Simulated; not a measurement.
The calculation used DFT PBE, scalar-relativistic, plane waves, PAW. All cells share a 420 eV cutoff and Γ-centred k meshes spaced about 0.3 Å⁻¹ or finer (0.25 for metals, 2π included). No spin polarisation in the final relaxations.

Temperature and zero-point effects are left out. All come from trial cells, and lower structures may exist.

Question: Order these relaxed structures of SiTe₇ by energy, lowest first, with the energy over the lowest of them.
A.

```
CELL_PARAMETERS angstrom
8.04004 0.00000 0.00000
0.00000 8.04004 0.00000
0.00000 0.00000 4.75933
ATOMIC_POSITIONS crystal
Si 0.00000 0.00000 0.44476
Te 0.24011 0.24011 0.44865
Te 0.75989 0.75989 0.44865
Te 0.75989 0.24011 0.44865
Te 0.24011 0.75989 0.44865
Te 0.50000 0.50000 0.66353
Te 0.50000 0.00000 0.64371
Te 0.00000 0.50000 0.64371
```

B.

```
CELL_PARAMETERS angstrom
4.39734 2.53881 3.84322
-4.39734 2.53881 3.84322
0.00000 -5.07762 3.84322
ATOMIC_POSITIONS crystal
Si 0.97754 0.97754 0.97754
Te 0.00673 0.00673 0.54530
Te 0.00673 0.54530 0.00673
Te 0.54530 0.00673 0.00673
Te 0.51366 0.01152 0.51366
Te 0.51187 0.51187 0.51187
Te 0.51366 0.51366 0.01152
Te 0.01152 0.51366 0.51366
```

Answer: B (0 meV/atom), A (117 meV/atom). Forms: B R3m; A P4mm. Counting Te atoms around Si (those within 1.25 times the shortest such distance or 1.15 times the sum of covalent radii, 1.27 where that leaves under three): B has Si 3; A has Si 4. A holds Te–Te nets (shortest 2.99 Å); in B the shortest Te–Te distance is 3.15 Å, near bonding range too. Even the lowest lies +0.12 eV/atom against the elements.

Weakly bound directions are ill-defined at this level, which has no dispersion term (P4mm), and this can change margins and order among such cells. Spin–orbit coupling, which can matter for Te, is left out. Cells relaxed within their symmetry can be saddle points. Some types were kept out of the candidates beforehand, so the set may lack a known form.

Run times: 4 of the runs behind this (PBE cell relaxation; inputs of 8 atoms) took 56 s to 11 min of wall time each, on one thread of Intel Xeon Platinum 8259CL (Skylake/Cascade Lake). Launch command: `dft run input.yaml --threads 1 --pin off --max-ram 2560MiB --backend cpu --events-out ev --progress --plain --runs-dir out`. The hosts were shared, and the program was a development build.
